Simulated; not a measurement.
The calculation used an electronic-structure code, DFT PBE, scalar-relativistic, plane waves, PAW. All cells share a 420 eV cutoff and Γ-centred k meshes spaced about 0.3 Å⁻¹ or finer (0.25 for metals, 2π included). No spin polarisation.

Relaxed structures of Mg5Se2, with energies over the first row. Coordination counts Mg atoms around Se (those within 1.25 times the shortest such distance or 1.15 times the sum of covalent radii; a plus sign parts nearer from farther groups).

| # | form | sites | V (Å³/atom) | coordination | ΔE (meV/atom) |
| --- | --- | --- | --- | --- | --- |
| 1 | R-3m | Mg 6c, 3a, 6c; Se 6c | 24.0 | Se 6 | 0 |
| 2 | P-3m1 | Mg 1a, 2d, 2d; Se 2d | 24.0 | Se 6 | 19 |
| 3 | C2/c | Mg 4e, 8f, 8f; Se 8f | 22.3 | Se 7 | 73 |
| 4 | I4/mmm | Mg 4e, 4e, 2a; Se 4e | 22.0 | Se 5+4 | 141 |

A further structure, relaxed alike:

```cif
data_structure
_symmetry_space_group_name_H-M 'Immm'
_symmetry_Int_Tables_number 71
_cell_length_a 3.8305
_cell_length_b 7.2195
_cell_length_c 12.1273
_cell_angle_alpha 90.000
_cell_angle_beta 90.000
_cell_angle_gamma 90.000
_cell_volume 335.37
loop_
_atom_site_label
_atom_site_type_symbol
_atom_site_symmetry_multiplicity
_atom_site_Wyckoff_symbol
_atom_site_fract_x
_atom_site_fract_y
_atom_site_fract_z
_atom_site_occupancy
Mg1 Mg 2 b 0.50000 0.00000 0.00000 1
Mg2 Mg 8 l 0.00000 0.28867 0.88042 1
Se1 Se 4 i 0.00000 0.00000 0.73166 1
```

**Question.** Where does it fall in the ranking, and at what energy?

**Answer.** It falls between rows 3 and 4, 87 meV/atom above row 1, with space group Immm (No. 71) and 24.0 Å³/atom. Counting Mg atoms around Se, this cell and row 1 both have Se 6. Mg on a site of symmetry mmm has 8 Mg at 3.18 Å, 4 Se at 3.78 Å and 2 Mg at 3.83 Å; Mg on a site of symmetry m is surrounded by 3 Se at 2.76–2.80 Å and 4 Mg at 2.90–3.18 Å; Se is surrounded by 6 Mg at 2.76–2.80 Å and 2 Mg at 3.78 Å.

The k mesh leaves some 4 meV/atom of noise in the energy of each metallic cell. With atoms moved at random, row 1 and row 2 came back. Row 3, row 4 and the further cell had no clear such test and can be saddle points.

Time and hardware: 5 of the runs behind this (PBE cell relaxation; inputs of 7 to 14 atoms) took 89 s to 4.7 min of wall time each (median 2.7 min), on one thread of Intel Xeon 6975P-C (Granite Rapids). Launch command: `dft run input.yaml --threads 1 --pin off --max-ram 2560MiB --backend cpu --events-out ev --progress --plain --runs-dir out`. The hosts were shared, and the program was a development build.
